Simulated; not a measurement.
This trial cell of ZrMo2C3 was written down by chemical analogy (P-3m1, No. 164). Its size is a guess.

```
Zr Mo C
1.0
     3.32975    0.00000    0.00000
    -1.66487    2.88365    0.00000
     0.00000    0.00000    8.15470
Zr Mo C
1 2 3
Direct
  0.00000 0.00000 0.00000
  0.33333 0.66667 0.33333
  0.66667 0.33333 0.66667
  0.66667 0.33333 0.16667
  0.33333 0.66667 0.83333
  0.00000 0.00000 0.50000
```

These are results of an electronic-structure code, DFT PBE, scalar-relativistic, plane waves, PAW, not measurements. Cutoff 420 eV, Gaussian smearing, Γ-centred meshes. Cell and atoms relax first on a coarse mesh, the cell is then made exact in the group found at 0.06 to 0.08 Å, and last on a converged mesh; the steps can't lower the symmetry of their start. No spin polarisation.

A guess keeps its type if space group and coordination stay and the shape of the cell changes little (axis ratios within about 15 %, angles within 6°); the volume may change.

Problem. Does it keep its structure type, or change into something else?

Solution. It keeps its type. The symmetry stays P-3m1 (No. 164). The volume per atom shrinks by 14.5 %, from 13.1 to 11.2 Å³. The shortest distance goes from 2.35 Å (Mo–C and Zr–C) to 2.19 Å (Mo–C). The ratio c/a of the conventional cell changes by a factor of 1.01. Counting neighbours within 15 % of an atom's shortest distance, the start has C 6, Mo 6, Zr 6 and the end C 6, Mo 6, Zr 6.

Energies over the elements count from the elements' standard structures at the same level, with no fitted energy shifts.

Problem. At what energy does it end?

Solution. −0.19 eV/atom.

The last run used a 12×12×4 mesh (in the run's order of axes) for its 6-atom cell and Gaussian smearing of 0.10 eV. The reference form of C is held partly by dispersion forces, which this level lacks. A structure relaxed within its symmetry needn't be a true minimum. Another cell of the same search, in R3m, lies 90 meV/atom lower, so this cell isn't the stable form at this level.

Wall time of the runs with 6 atoms in the input, where recorded: PBE single point, 4 s; PBE cell relaxation (3 runs), 7.2 s to 2.1 min each. They ran on one thread of Intel Xeon Gold 6455B (Sapphire Rapids). Launch command: `dft run input.yaml --threads 1 --pin off --max-ram 2560MiB --backend cpu --events-out ev --progress --plain --runs-dir out`. Each time covers all that its run computed. The hosts were shared, and the program was a development build.
